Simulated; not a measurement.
Input

```yaml
crystal:
  lattice:
    - [5.2945080566, 0.0, 0.0]
    - [-2.6472540283, 4.5851784775, 0.0]
    - [0.0, 0.0, 3.2116165795]
  atoms:
    - { symbol: Mg, position: [0.0, 1.0, 0.0] }
    - { symbol: Mg, position: [0.3333333333, 0.6666666667, 0.5] }
    - { symbol: Mg, position: [0.6666666667, 0.3333333333, 0.5] }
hamiltonian:
  xc: rpbe
  pseudopotentials:
    kind: paw
    paw:
      Mg: "pseudopotentials/Mg.paw"
basis:
  ecutwfc: 420
  fft_grid_basis: typed
kpoints:
  mp_grid: { grid: [8, 8, 11], shift: [0, 0, 0] }
magnetization:
  spin_polarized: false
scf:
  occupations: { method: fermi_dirac, width: 0.1 }
  lower_state_search: "off"
output:
  stress: true
  write_density: true
  write_potential: true
  elf: true
  volumetric_format: npy
```

Output

```
Engine: dft, aarch64-unknown-linux-gnu
Pseudopotentials: kind: paw
Pseudopotential: Mg, paw, valence charge 10, recommended cutoff 420 eV (normal) 
Functional definition: RPBE
  parameter kappa = 0.804
  parameter beta = 0.06672455060314922
  exchange = rpbe_x(kappa = kappa, mu = beta*pi^2/3)
  correlation = pbe_c(beta = beta)
Crystal: 3 atoms, lattice volume = 77.966 Å³
Basis set: ecut = 420 eV, 1529 PW (Γ)
Bands: 19, of which v1, the nominal top of the filled ones, is band 15 counted from 1 (14 counted from 0)
Symmetry: 24 space group operations
Space group: P6/mmm (ITA 191), of the structure as read, at distance tolerance 4.3e-5 Å
k-points: 60 of 704
Non-local potential: Mg, projectors of the file, l = 0: 3, l = 1: 2, l = 2: 1
PAW form: soft (Blöchl's): semilocal exchange-correlation on the pseudo side does not see the compensation charge
PAW frozen core: Mg, regenerated for the run's functional, and the local potential with it (the file was generated under x = pbe(κ = 0.804, μ = 0.2195149727645171), c = pbe(β = 0.06672455060314922))
PAW one-centre angular grid: Mg, 110 points (default); XC on 64 Gauss nodes
Initial density: superposition of atomic densities (neutral atoms: chi_scale 0, normalization atom), corrected by the library's trained network
Initial wavefunctions: pseudopotential atomic-orbital guess
Functional: x = rpbe, c = pbe(β = 0.06672455060314922)
SCF iter   1: F=—  HF=-5779.681541 eV  |F-HF|=—  |Δ(HF+E_count)|=         —  Δρ=2.52e-3  dr2=2.36e-3  ethr=1.77e-3  ⟨swp⟩=5.1  Hψ=5000  notcnv=0
SCF iter   2: F=—  HF=-5779.679917 eV  |F-HF|=—  |Δ(HF+E_count)|=   1.62e-3  Δρ=9.62e-4  dr2=6.58e-4  ethr=7.87e-6  ⟨swp⟩=2.0  Hψ=2417  notcnv=0
SCF iter   3: F=—  HF=-5779.680055 eV  |F-HF|=—  |Δ(HF+E_count)|=   1.38e-4  Δρ=3.02e-4  dr2=6.20e-5  ethr=2.19e-6  ⟨swp⟩=2.1  Hψ=1416  notcnv=0
SCF iter   4: F=—  HF=-5779.680092 eV  |F-HF|=—  |Δ(HF+E_count)|=   3.65e-5  Δρ=7.36e-5  dr2=8.42e-6  ethr=2.07e-7  ⟨swp⟩=2.0  Hψ=1307  notcnv=0
iter 5 did not close the SCF: its close was put off for the readings that it lacked (scf_convergence_deferred on its scf_iter line)
SCF iter   5: F=-5779.680091 eV  HF=-5779.680091 eV  |F-HF|=1.02e-8  |Δ(HF+E_count)|=   3.65e-7  Δρ=6.24e-6  dr2=2.02e-8  ethr=2.81e-8  ⟨swp⟩=1.9  Hψ=1310  notcnv=0
SCF iter   6: F=-5779.680091 eV  HF=-5779.680091 eV  |F-HF|=4.09e-11  |Δ(HF+E_count)|=   6.87e-9  Δρ=9.20e-7  dr2=3.13e-10  ethr=6.74e-11  ⟨swp⟩=5.1  Hψ=6476  notcnv=0
SCF 1 converged in 6 iterations: F = -5779.680091 eV  dr2 = 3.13e-10
SCF converged after 6 iterations
Free energy (F): -5779.680091 eV
Harris-Foulkes:  -5779.680091 eV  (|F-HF|=4.09e-11)
Internal energy: -5779.635506 eV  (E = F + TS)
E sigma→0 (E₀):  -5779.657799 eV
Entropy (-TS):   -0.044585 eV (-14.862 meV/atom)
Fermi energy:    4.817898 eV
--- Per-component energies (eV) ---
  E_band       = -1102.822511
  E_kinetic    = 221.765344
  E_local      = -5011.413926  (includes V_loc(G=0)·N_el)
  E_nonlocal   = 286.992215
  E_hartree    = 1795.886372
  E_xc         = -83.999130
  E_vxc        = -107.830952  (∫ρ·V_xc dr)
  E_paw        = -886.022182  (= ΣΔE_a)
  E_vpaw       = -84.106754  (= ΣTr[D̂ρ^β])
  E_aug_tail   = -0.000014  (compensation charges beyond the density's cutoff)
  E_ewald      = -2102.767557
  E_core_change = -0.076626  (= ΣΔE_core)
  E_smearing   = -0.044585  (= −TS)
  E_closure    = 0.000000  (closes the sum)
  Σ components = -5779.680091   (vs F -5779.680091, Δ=0.00e0)
--- Stress (GPa, compression-positive) ---
       -2.274573       0.000000       0.000000
        0.000000      -2.274573       0.000000
        0.000000       0.000000      -1.879451
  P = ⅓ Tr σ = -2.1429 GPa (-21.429 kbar)
--- Band table (eV; the first three rows and the last of 60) ---
  k-point 0: bands = ["-71.6553", "-71.5595", "-71.5569", "-38.2257", "-38.2257", "-38.2131", "-38.1344", "-38.1344", "-38.1250", "-38.1218", "-38.1164", "-38.1164", "-1.6245", "5.0748", "5.0748", "5.1315", "5.1315", "5.8961", "5.9439"]
  k-point 1: bands = ["-71.6552", "-71.5594", "-71.5569", "-38.2256", "-38.2256", "-38.2143", "-38.1343", "-38.1343", "-38.1262", "-38.1230", "-38.1163", "-38.1163", "-1.5035", "5.1860", "5.1860", "5.2435", "5.2435", "6.0006", "6.0596"]
  k-point 2: bands = ["-71.6551", "-71.5593", "-71.5567", "-38.2253", "-38.2253", "-38.2174", "-38.1340", "-38.1340", "-38.1294", "-38.1260", "-38.1161", "-38.1161", "-1.1415", "5.5192", "5.5192", "5.5796", "5.5796", "6.2547", "6.4015"]
  k-point 59: bands = ["-71.6545", "-71.5576", "-71.5572", "-38.2277", "-38.2244", "-38.2243", "-38.1380", "-38.1376", "-38.1345", "-38.1257", "-38.1227", "-38.1137", "3.3495", "3.4186", "4.1904", "4.6818", "4.8420", "5.5897", "9.3033"]
```

Launched by

```sh
dft run input.yaml --threads 2 --pin off --max-ram 5120MiB --backend cpu --events-out ev --progress --plain --runs-dir out
```

On 2 threads of Arm Neoverse V2 (shared host) this took about 2.2 s of wall time and 4.2 s of CPU time.
